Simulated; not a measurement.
# Competing defect configurations in β-Si3N4, charge +1

Calculated with an electronic-structure code (density functional theory, PAW, plane waves); no spin–orbit coupling unless a column names it. Supercell Si18N25, charge +1, a = 7.625 Å, b = 7.625 Å, c = 8.731 Å, α = 90.00°, β = 90.00°, γ = 120.00°, the single k point (¼, ¼, ¼) without its symmetry partners. All starts hold the same atoms, so total energies compare directly. Each was relaxed with PBEsol in a fixed cell; other functionals are single points on PBEsol atoms.

Starts (places in fractions of the cell):
- start 1: an added N started as a split pair with a N atom at (0.700, 0.670, 0.417)
- start 2: N started on a Si site and Si started in the widest void, 3.11 Å apart on the ideal sites at (0.232, 0.406, 0.417; 0.945, 0.940, 0.417)
- start 3: N started at a second open point at (0.879, 0.486, 0.417)
- start 4: N started in the widest void at (0.068, 0.075, 0.448)

Problem. Which start is likely to end lowest, and by about how much?

Solution. PBEsol: start 2, by 0.24 eV over the next; HSE06: start 2, by 0.04 eV over the next.

```tsv
start	PBEsol energy above the lowest (eV)	HSE06 energy above the lowest (eV)	moment (μB; PBEsol, HSE06)	nearest atoms at the end (Å)
start 1	0.24	0.04	2.0; 2.0	N 1.40, Si 2.37, Si 2.54, Si 2.54
start 2	0.00	0.00	0 (no spin)	N 1.23, Si 1.67, Si 2.35, N 2.40
start 3	1.01	1.49	0 (no spin)	N 1.39, Si 1.77, N 2.08, N 2.13
start 4	0.43	0.57	0 (no spin)	N 1.59, N 1.64, Si 2.15, Si 2.15
```

The functionals agree on the lowest. The two lowest structures lie within 0.04 eV by HSE06, inside the errors of such a cell. In start 2 an atom moved over 1.2 Å, so the end is another structure than the start's name says. Start 2, start 3, start 4 ran without spin and the others with it, so the order mixes two treatments.

Nearest atoms count from the first placed atom, else from the first vacant site. Each end is a point of small forces, not tested as a minimum, and a lower structure may exist that no start reached.

Cost: 9 timed runs behind this (inputs of 43 atoms) needed 3.8 to 76 s of wall time each (median 10 s), on 7 to 8 threads of Arm Neoverse V2, plus one NVIDIA GB300 GPU for 5 of the runs. For example: PBEsol relaxation (4 runs), 8.6 to 48 s each on 7 to 8 threads, plus one NVIDIA GB300 GPU for 2 of the runs; HSE06 single point (4 runs), 7.1 to 76 s each on 7 to 8 threads, plus one NVIDIA GB300 GPU for 2 of the runs. Launch command of the longest: `dft run in.yaml --threads 7 --pin off --max-ram 13300MiB --runs-dir r --events-out ev --progress --plain`. Each time covers all that its run computed. The hosts were shared, and the program was a development build.
